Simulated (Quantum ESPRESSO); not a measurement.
The system is TaSe2.

```
Ta Se
1.0
     0.00000    3.18769    3.18769
     3.18769    0.00000    3.18769
     3.18769    3.18769    0.00000
Ta Se
1 2
Direct
  0.00000 0.00000 0.00000
  0.25000 0.25000 0.25000
  0.75000 0.75000 0.75000
```

Measurements of this composition are mostly on another form, of space group No. 194.

Base run:

* Program: Quantum ESPRESSO 7.5
* Functional: LDA
* Potentials or basis: PseudoDojo 0.4.1 SR PBE standard
* Cutoff: 1170 eV
* Density cutoff: 4680 eV
* k mesh: 5 × 5 × 5
* Occupations: gaussian, width 0.05 eV
* Spin: collinear spin, ferromagnetic start
* Starting moments: [1.0, 0.0, 0.0] μB
* Hubbard terms: Ta d U = 3 eV

Its results: band gap on the k mesh none (metal or under the smearing width); pressure -4.6 GPa; net moment 1.67 μB per cell; site moments Ta +1.09; Se -0.01 μB.

**Question.** After a change of settings the same cell gave: band gap on the k mesh none (metal or under the smearing width); pressure -1.5 GPa; net moment 1.67 μB per cell; site moments Ta +1.23; Se -0.10 μB. Which change was it?
A. functional from LDA to PBEsol
B. functional from LDA to PW91
C. functional from LDA to RPBE
D. functional from LDA to revPBE

**Answer.** A.

PBEsol binds less tightly than LDA, so the same cell stands under more pressure.

Caveats: the potentials were made for another functional, which shifts forces and pressure.

Runs at the PBE level aren't shown here.

Wall times with 3 atoms in the input: LDA+U single point, 59 s; RPBE+U single point, 61 s; revPBE+U single point, 67 s; PBEsol+U single point, 69 s; PW91+U single point, 98 s. They ran on 2 MPI ranks of Arm Neoverse V1. Launch command of the longest: `OMP_NUM_THREADS=1 mpirun -n 2 pw.x -nk 2 -in pw.in > pw.out`. This isn't a like-for-like benchmark. The hosts were shared with other jobs.
